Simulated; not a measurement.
Method: r2SCAN, collinear spin; PAW, plane waves to 500 eV, 4×4×4 Γ-centred mesh, fermi-dirac occupations (width 0.0219 eV), atoms fixed. The cell carries a charge of -1 e on a uniform background.

Computed maps in the lattice plane spanned by b (left to right, 7.47 Å, 23 points from zero) and c (bottom to top, 7.47 Å, 23 points from zero), 60° apart, at height 0.250 along a. The fields are smooth PAW ones with compensation charges, not the true ones near nuclei.

Valence density. Digits on a logarithmic scale: 0 up to 0.03 e/Å³, each further digit a factor of 1.6, 9 from 1.3 e/Å³ up:
```
34455432000134454433333
45667654200135677654333
45788876421135788875433
35788888642135788887543
34688578753125787578753
23578648864223688558864
22468878875312468878874
31246888875311246888875
31124677765310124677764
21012355554210012355554
21001123333211111223333
11222211111122333211111
12455431000134555432100
13678764200135677654200
14689997420135788876420
13699999741135788888642
12589989963125787478753
21379999974213688658864
21147999985212468888875
31024789875201246788865
31001356664200124567764
22111123432111112345554
32332211111122332233443
```

ELF. Ten even steps from '0' (0.00) to '9' (0.90):
```
02578851000047886310110
14799997200168999852111
15899999720169999986211
15885389960048994489620
04892007983017980008851
01796001996005893004983
10589612898201799304996
20179998998400379989998
40037999997400037899998
30002689986200001578987
10000036652000000014664
00011000110002442000110
01577520000026788630000
03899985000158999986200
04999999600169998999720
03898479950069982179971
00798107982038991008995
10399614995006996003998
40069988997102799625998
40006999997100378998997
20000378985000015788875
00000003431000000145542
00244100000013421001110
```

**Question.** The cell is Rb$_{2}$SeBr$_{6}$. Which atoms lie within 0.2 Å of this plane, and where (fractions of b and c)?

**Answer.** Rb at (0.25, 0.25), Br at (0.76, 0.24), Br at (0.76, 0.76), Br at (0.24, 0.76). The whole cell:
```
Rb Se Br
1.0
     0.00000    5.28122    5.28122
     5.28122    0.00000    5.28122
     5.28122    5.28122    0.00000
Rb Se Br
2 1 6
Direct
  0.25000 0.25000 0.25000
  0.75000 0.75000 0.75000
  0.00000 0.00000 0.00000
  0.75500 0.24500 0.24500
  0.24500 0.75500 0.24500
  0.24500 0.75500 0.75500
  0.75500 0.24500 0.75500
  0.24500 0.24500 0.75500
  0.75500 0.75500 0.24500
```

No atom carries over 0.3 μB, and the net moment is 0.59 μB a cell; the state need not be the lowest.

Origin: a known structure type with other elements, at an estimated volume, so it need not be a known compound. Caveats: charged cell with a uniform background.

Time and hardware: the run behind this (9 atoms in its input) took 2 min of wall time on 2 threads (processor not recorded). Launch command: `dft run input.yaml --threads 2 --pin off --max-ram 5120MiB --backend cpu --events-out ev --progress --plain --runs-dir out`. The program was a development build.
